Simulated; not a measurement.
# Is this SrZrO2 structure stable?

The structure comes from a generated guess, relaxed at this level; another structure or a mixture of phases may lie lower.

Computed with DFT PBE, scalar-relativistic, plane waves, PAW. Settings of the last relaxation (4-atom cell): 420 eV, 12×12×14 k points, Gaussian smearing of 0.10 eV, no spin polarisation.

```cif
data_structure
_symmetry_space_group_name_H-M 'P4/mmm'
_symmetry_Int_Tables_number 123
_cell_length_a 4.2255
_cell_length_b 4.2255
_cell_length_c 3.6451
_cell_angle_alpha 90.000
_cell_angle_beta 90.000
_cell_angle_gamma 90.000
_cell_volume 65.08
loop_
_atom_site_label
_atom_site_type_symbol
_atom_site_symmetry_multiplicity
_atom_site_Wyckoff_symbol
_atom_site_fract_x
_atom_site_fract_y
_atom_site_fract_z
_atom_site_occupancy
Sr1 Sr 1 d 0.50000 0.50000 0.50000 1
Zr1 Zr 1 a 0.00000 0.00000 0.00000 1
O1 O 2 f 0.50000 0.00000 0.00000 1
```

Formation energies are uncorrected and refer to the elements' standard structures at the same level (O₂ as a molecule).

Task: These tests were run: energy against the elements; random kick, then relaxation without symmetry; phonons at Γ. What do they show?

Result:

| test | result |
| --- | --- |
| energy against the elements | −2.66 eV/atom |
| random kick, then relaxation without symmetry | returns |
| phonons at Γ | lowest optical mode 130 cm⁻¹ |

It fails none of these tests. Whether a mixture of other phases lies lower isn't tested here. Phonons away from Γ weren't computed.

The kick test ran on a coarse mesh. The run for the phonons used a 12×12×14 k mesh and Fermi–Dirac smearing of 0.15 eV.

Wall time of the runs, where recorded: PBE single point (2 runs, 4 atoms), 2.4 to 7.4 s each; PBE cell relaxation (2 runs, 4 atoms), 16 s to 2.4 min each; PBE phonon run, 7.1 min. They ran on one thread of Arm Neoverse V1. Launch command: `dft run input.yaml --threads 1 --pin off --max-ram 2560MiB --backend cpu --events-out ev --progress --plain --runs-dir out`. Each time covers all that its run computed. The hosts were shared, so the times are rough. The program was a development build.
